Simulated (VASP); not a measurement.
A run of VASP 6.6.1 is set up as follows.

File POSCAR:

```
LaAs
1.0
    0.0000000000      3.5973391908      3.4001315603
    3.5973391908      0.0000000000      3.4001315603
    3.5973391908      3.5973391908      0.0000000000
La As
1 1
Direct
    0.0000000000      0.0000000000      0.0000000000
    0.2500000000      0.2500000000      0.2500000000
```

The input INCAR.step1:

```
SYSTEM = LaAs
PREC     = Accurate       ! precision mode
ENCUT    = 520            ! plane-wave cutoff, eV
EDIFF    = 1E-5           ! SCF threshold, eV
ISMEAR   = 0              ! smearing method
SIGMA    = 0.01           ! smearing width, eV
LREAL    = .FALSE.        ! projectors in reciprocal space
LASPH    = .TRUE.         ! aspherical terms in the spheres
NELM     = 100            ! most SCF steps
ALGO     = Normal         ! electronic algorithm
ISIF     = 2              ! what is computed and relaxed
LWAVE    = .TRUE.         ! write WAVECAR
LCHARG   = .FALSE.        ! write CHGCAR
NBANDS   = 15             ! bands
GGA      = PE             ! functional
```

File INCAR.step2:

```
SYSTEM = LaAs
PREC     = Accurate       ! precision mode
ENCUT    = 520            ! plane-wave cutoff, eV
EDIFF    = 1E-6           ! SCF threshold, eV
ISMEAR   = 0              ! smearing method
SIGMA    = 0.01           ! smearing width, eV
LREAL    = .FALSE.        ! projectors in reciprocal space
LASPH    = .TRUE.         ! aspherical terms in the spheres
NELM     = 100            ! most SCF steps
ALGO     = Normal         ! electronic algorithm
ISIF     = 2              ! what is computed and relaxed
LWAVE    = .FALSE.        ! write WAVECAR
LCHARG   = .FALSE.        ! write CHGCAR
GGA      = PE             ! functional
LHFCALC  = .TRUE.         ! exact exchange
HFSCREEN = 0.2079         ! screening, 1/A
PRECFOCK = Normal       
NBANDS   = 15             ! bands
ISTART   = 1
```

Contents of KPOINTS:

```
regular mesh
0
G
  4 4 4
  0 0 0
```

Potentials or basis: VASP PAW PBE potentials, release 64 (La, As).

Run with:

```bash
$ cat potpaw_PBE.64/La/POTCAR potpaw_PBE.64/As/POTCAR > POTCAR
$ cp INCAR.step1 INCAR
$ mpirun -np 1 vasp_std > vasp.out
$ cp INCAR.step2 INCAR
$ mpirun -np 1 vasp_std > vasp.out
```

Q: Estimate the pressure.

A: -4.3 GPa.

Q: What does it give for the band gap on the k mesh?

A: 1.99 eV, direct.

Stress tensor (GPa, compression positive):
```
-4.47  0.00  0.00
 0.00 -4.47  0.00
 0.00  0.00 -3.89
```

Caveat: the PAW data sets were made with another functional, which shifts forces and pressure a little; spin-orbit coupling is left out, which moves the levels of the heavy elements. A k mesh can miss the band edges.

The HSE06 single point behind this (2 atoms in its input) took 16 min of wall time on one MPI rank of Intel Xeon Platinum 8488C (Sapphire Rapids). The host was shared, so the time is rough.
